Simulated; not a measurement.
A relaxed cell of Si₄Ru is given with its symmetry left out. The cell was found from a proposed guess, not taken from experiment.

Computed with DFT PBE, scalar-relativistic, plane waves, PAW. Cutoff 420 eV, Γ-centred mesh, Gaussian smearing, no spin polarisation.

```
Si Ru
1.0
    -1.91647    1.91647    5.34627
     1.91647   -1.91647    5.34627
     1.91647    1.91647   -5.34627
Si Ru
4 1
Direct
  0.86044 0.36044 0.50000
  0.63956 0.13956 0.50000
  0.13956 0.63956 0.50000
  0.36044 0.86044 0.50000
  0.00000 0.00000 0.00000
```

The zero of energy is the elements' standard structures at the same level; no fitted shifts are applied.

Question: What space group does it have?

Answer: I4/mmm (No. 139). Conventional cell: a = 3.833 Å, c = 10.693 Å. Around Si lie 1 Si at 2.36 Å, 2 Ru at 2.43 Å, 4 Si at 2.71 Å and 1 Si at 2.98 Å; Ru has 8 Si at 2.43 Å.

Question: How far does it lie from the elements in energy?

Answer: −0.13 eV/atom.

Question: Is it a metal?

Answer: Yes, bands cross the Fermi level on the 8×8×8 mesh.

The last run used an 8×8×8 mesh for its 5-atom cell and Gaussian smearing of 0.10 eV. A structure relaxed within its symmetry needn't be a true minimum. Another cell of the same search, in P4/mmm, lies 67 meV/atom lower, so this cell isn't the stable form at this level.

Wall times, where recorded: PBE single point (5 atoms), 32 s; PBE cell relaxation (3 runs, 5 to 10 atoms), 51 s to 2.4 min each. They ran on one thread of Intel Xeon at 2.5 GHz (Skylake/Cascade Lake). This isn't a like-for-like benchmark. The hosts were shared, so the times are rough. The program was a development build.
